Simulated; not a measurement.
**4 guesses for Al3BP4 and where they end**

Level of theory: DFT PBE, scalar-relativistic, plane waves, PAW. All cells share a 420 eV cutoff and Γ-centred k meshes spaced at most about 0.3 Å⁻¹ (2π included). No spin polarisation in the final relaxations.

Each guess was relaxed in cell and atoms at zero pressure, within the symmetry of its start. These are static total energies at zero pressure. Coordination counts P atoms around Al and B (those within 1.25 times the shortest such distance or 1.15 times the sum of covalent radii). For orderings, «n of Z unlike» gives the unlike atoms among the Z nearest shared sites at the start, averaged over those sites.

```
guess                                    made from  start group  V start (Å³/atom)  end group  V end (Å³/atom)  coordination at the end  gap on mesh (eV)  E over the lowest end (meV/atom)
    1  Al/B on zinc blende sites, 4.0 of 12 unlike        P-4m2               16.8      P-4m2             18.4                Al 4, B 4              0.97                                70
    2  Al/B on zinc blende sites, 5.0 of 12 unlike         Pmm2               16.8          ?                ?                        ?                 ?                                 ?
    3  Al/B on zinc blende sites, 6.0 of 12 unlike        P-43m               16.8      P-43m             18.4                Al 4, B 4              1.04                                47
    4  Al/B on zinc blende sites, 6.0 of 12 unlike        I-42m               16.8      I-42m             18.3                Al 4, B 4              1.14                                 0
```

Guess 2 as it starts:

```yaml
crystal:
  lattice:
    - [3.62481, 0.00000, 0.00000]
    - [0.00000, 7.24962, 0.00000]
    - [0.00000, 0.00000, 5.12625]
  atoms:
    - { symbol: Al, position: [0.00000, 0.75000, 0.00000] }
    - { symbol: Al, position: [0.00000, 0.25000, 0.00000] }
    - { symbol: Al, position: [0.50000, 0.00000, 0.50000] }
    - { symbol: B, position: [0.50000, 0.50000, 0.50000] }
    - { symbol: P, position: [0.50000, 0.75000, 0.75000] }
    - { symbol: P, position: [0.00000, 0.50000, 0.25000] }
    - { symbol: P, position: [0.50000, 0.25000, 0.75000] }
    - { symbol: P, position: [0.00000, 0.00000, 0.25000] }
```

**Question.** Fill in the missing row: what does this guess relax into, and where does it rank?

**Answer.** It ends in Al and B ordered on zinc blende sites, space group Pmm2 (No. 25), with a = 3.688 Å, b = 7.472 Å, c = 5.332 Å, 18.4 Å³/atom and a gap of 1.00 eV; its coordination is Al 4, B 4. It lies 33 meV/atom over the lowest end, above guess 4 and below guess 3. Counting P atoms around Al and B, this end and the lowest (guess 4) both have Al 4, B 4.

```cif
data_structure
_symmetry_space_group_name_H-M 'Pmm2'
_symmetry_Int_Tables_number 25
_cell_length_a 3.6878
_cell_length_b 7.4722
_cell_length_c 5.3319
_cell_angle_alpha 90.000
_cell_angle_beta 90.000
_cell_angle_gamma 90.000
_cell_volume 146.93
loop_
_atom_site_label
_atom_site_type_symbol
_atom_site_symmetry_multiplicity
_atom_site_Wyckoff_symbol
_atom_site_fract_x
_atom_site_fract_y
_atom_site_fract_z
_atom_site_occupancy
Al1 Al 2 g 0.00000 0.73059 0.00183 1
Al2 Al 1 c 0.50000 0.00000 0.49797 1
B1 B 1 d 0.50000 0.50000 0.51031 1
P1 P 2 h 0.50000 0.72023 0.72734 1
P2 P 1 b 0.00000 0.50000 0.30637 1
P3 P 1 a 0.00000 0.00000 0.22701 1
```

Formation energies are uncorrected and refer to the elements' standard structures at the same level. The references include black phosphorus.

**Question.** Is the lowest end bound against the elements?

**Answer.** Yes: its formation energy is −0.468 eV/atom. A negative formation energy is needed for stability but isn't enough: competing phases decide.

Kohn–Sham gaps at this level usually fall short of measured ones. The reference form of P is held partly by dispersion forces, which this level lacks. With atoms moved at random, I-42m came back. Other cells relaxed within their symmetry can be saddle points. A lower structure may well exist outside this small set. Some structure types and database cells were kept out of the candidates from the start, so a known form may be missing.

Run times: 4 of the runs behind this (PBE cell relaxation; inputs of 8 atoms) took 30 to 87 s of wall time each, on one thread of Intel Xeon at 2.7 GHz. Launch command: `dft run input.yaml --threads 1 --pin off --max-ram 2560MiB --backend cpu --events-out ev --progress --plain --runs-dir out`. The hosts were shared, so the times are rough. The program was a development build.
